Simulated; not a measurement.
**Structure search for Li₄TaO**

The calculation used DFT PBE, scalar-relativistic, plane waves, PAW. All cells share a 420 eV cutoff and Γ-centred k meshes spaced at most about 0.3 Å⁻¹ (about 0.25 or finer for metals, 2π included). Spin is collinear in cells that carry moments; the others ran without spin or lost their moments.

Formation energies are uncorrected and refer to the elements' standard structures at the same level (O₂ as a molecule).

Temperature and zero-point effects are left out. The comparison covers the computed candidates alone. Spin–orbit coupling, which can matter for Ta, is left out. A magnetic state wasn't ruled out in cells without spin, among them P4/mmm at 15.7 Å³/atom, I422, P6/mmm, Cmmm. The magnetic state reached may not be the lowest.

Invented guesses were relaxed alike, and ends that match in structure, energy and magnetic state were merged. ΔE counts from the first row. Coordination counts Li or Ta atoms around O (for each partner element, those within 1.25 times its shortest distance or 1.15 times the sum of covalent radii, where it is the nearest in units of that sum or under 1.3; a plus sign parts groups by distance over the sum of covalent radii; the shortest distance is added where it exceeds 1.18 times the sum of covalent radii). The ends were matched against large subsets of the Crystallography Open Database and the Materials Project, so a missing match doesn't prove that a structure is unreported.

```tsv
#	reached from	type and space group	atoms	Å³/atom	coordination	ΔE (meV/atom)	gap on mesh (eV)	moments	in databases
1	MnFeSi4 type (P4/mmm)	P4/mmm (No. 123)	6	15.7	O 8	0	0.00	none	no match
2	Zr4FeNi type (I422)	I422 (No. 97)	6	17.6	O 2	127	0.00	none	no match
3	MgAlB4 type (P6/mmm)	P6/mmm (No. 191)	6	10.9	O 12	324	0.00	none	no match
4	random cell	P4/mmm (No. 123)	6	35.0	O 2+4	451	0.00	parallel, 0.7 μB	no match
5	LaCoNi4 type (Cmmm)	Cmmm (No. 65)	6	12.3	O 8	757	0.00	none	no match
6	LaFeNi4 type (P-6m2)	P-6m2 (No. 187)	6	15.3	O 3	1092	0.00	parallel, 1.0 μB	no match
7	TiBe4Nb type (F-43m)	F-43m (No. 216)	6	14.8	O 4 from 3.1 Å	1111	0.00	parallel, 1.7 μB	no match
```

The lowest: Space group P4/mmm (No. 123), tetragonal, a = 2.667 Å, c = 13.264 Å. Li on its first site is surrounded by 4 Li at 2.67 Å, 4 Ta at 3.02 Å and 1 Li at 3.33 Å; Li on its second site is surrounded by 1 Li at 1.89 Å, 4 O at 2.11 Å, 4 Li at 2.67 Å and 5 Li at 3.27–3.33 Å; Ta is surrounded by 4 Ta at 2.67 Å and 8 Li at 3.02 Å; O has 8 Li at 2.11 Å and 4 O at 2.67 Å. Its energy over the elements is −0.39 eV/atom. A negative formation energy is needed for stability but isn't enough: competing phases decide. An observed structure of this formula, if there is one, may be missing.

```
Li Ta O
1.0
     2.66679    0.00000    0.00000
     0.00000    2.66679    0.00000
     0.00000    0.00000   13.26393
Li Ta O
4 1 1
Direct
  0.50000 0.50000 0.32263
  0.50000 0.50000 0.92875
  0.50000 0.50000 0.07125
  0.50000 0.50000 0.67737
  0.00000 0.00000 0.50000
  0.00000 0.00000 0.00000
```

The second: Space group I422 (No. 97), tetragonal, a = 7.379 Å, c = 3.885 Å. Li is surrounded by 6 Li at 2.84–2.95 Å, 2 O at 2.97 Å, 2 Ta at 2.97 Å and 1 Li at 3.14 Å; Ta has 2 O at 1.94 Å and 8 Li at 2.97 Å; O is surrounded by 2 Ta at 1.94 Å and 8 Li at 2.97 Å. Counting Li or Ta atoms around O, the first has O 8 and the second has O 2. Cells relaxed within their symmetry can be saddle points. Some structure types and database cells were kept out of the candidates from the start, so a known form may be missing.
